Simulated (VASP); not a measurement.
# Settings for AsH: zero-field splitting by spin-spin coupling

AsH, molecule in box, 2 atoms in the cell. PBE, spin-spin zero-field splitting; PAW potentials As, H_h (PBE set). VASP 6.6.1.

Wanted: D within 1 %.

Spin moment (muB): 2.

The series start from PRECFOCK: Accurate; Cutoff (eV): 750; Vacuum (Å): 8. Each series keeps the choices made before it, and each single choice may use up half of a tolerance. Times cover all steps of a run.

## PRECFOCK

| PRECFOCK | D (MHz) | Time (s) |
|---|---|---|
| Accurate | 8195 | 119 |
| Normal | 8195 | 94 |
| Fast | 8143 | 92 |

## Cutoff (eV)

| Cutoff (eV) | D (MHz) | Time (s) |
|---|---|---|
| 600 | 8193 | 63 |
| 750 | 8195 | 119 |
| 900 | 8196 | 124 |
| 1050 (reference) | 8194 | 168 |

## Vacuum (Å)

| Vacuum (Å) | D (MHz) | Time (s) |
|---|---|---|
| 6 | 8830 | 24 |
| 8 | 8193 | 63 |
| 10 | 8052 | 125 |
| 12 | 8008 | 263 |
| 15 (reference) | 7985 | 483 |

## Question

The rows run from the loosest to the tightest (no order: PRECFOCK). For each series: choose the loosest value from which every tighter one stays within half of the tolerance; where there is no order, keep the first row unless others stay within half of the tolerance and take at least 30 % less time, and then take the fastest.

## Answer

- PRECFOCK: Accurate
- Cutoff (eV): 600
- Vacuum (Å): 12

## All choices together

| Input | D (MHz) | Time (s) |
|---|---|---|
| default cutoff and precision without LASPH, at the starting vacuum (naive) | 8219 | 44 |
| chosen settings | 8008 | 263 |
| reference settings throughout | 7986 | 1212 |

The tolerance is met.

## The input

INCAR.step1:
```
PREC = Accurate
ENCUT = 600
EDIFF = 1E-6
NELM = 200
ALGO = Normal
ISMEAR = 0
SIGMA = 0.01
LREAL = False
LASPH = True
LMAXMIX = 4
LORBIT = 11
LWAVE = True
LCHARG = False
GGA = PE
ISYM = 0
ISPIN = 2
NUPDOWN = 2
MAGMOM = 1 1
NBANDS = 9
IBRION = 2
NSW = 40
EDIFFG = -0.01
```

INCAR.step2:
```
PREC = Accurate
ENCUT = 600
EDIFF = 1E-7
NELM = 200
ALGO = Normal
ISMEAR = 0
SIGMA = 0.01
LREAL = False
LASPH = True
LMAXMIX = 4
LORBIT = 11
LWAVE = False
LCHARG = False
GGA = PE
ISYM = 3
ISPIN = 2
NUPDOWN = 2
MAGMOM = 1 1
NBANDS = 9
LDMATRIX = True
ISTART = 1
PRECFOCK = Accurate
```

KPOINTS:
```
k-points
0
Gamma
  1 1 1
```

POSCAR.step1:
```
AsH
1.0
   12.0000000000      0.0000000000      0.0000000000
    0.0000000000     12.3000000000      0.0000000000
    0.0000000000      0.0000000000     14.1300000000
As H
1 1
Direct
    0.5000000000      0.5000000000      0.4458598700
    0.5000000000      0.5000000000      0.5541401300
```

Commands (each step's output is kept before the next begins):
```
cat potpaw_PBE.64/As/POTCAR potpaw_PBE.64/H_h/POTCAR > POTCAR
cp INCAR.step1 INCAR
cp POSCAR.step1 POSCAR
mpirun -np 4 vasp_std > vasp.out
cp CONTCAR POSCAR
cp INCAR.step2 INCAR
mpirun -np 4 vasp_std > vasp.out
```

Limits: The spin-orbit part of D isn't included, and with heavy atoms it is far larger than this; images across the vacuum add a share that falls as the box grows.

The chosen input took VASP 6.6.1 263 s on 4 cores (Intel Xeon 6975P-C (Granite Rapids)), a shared host.
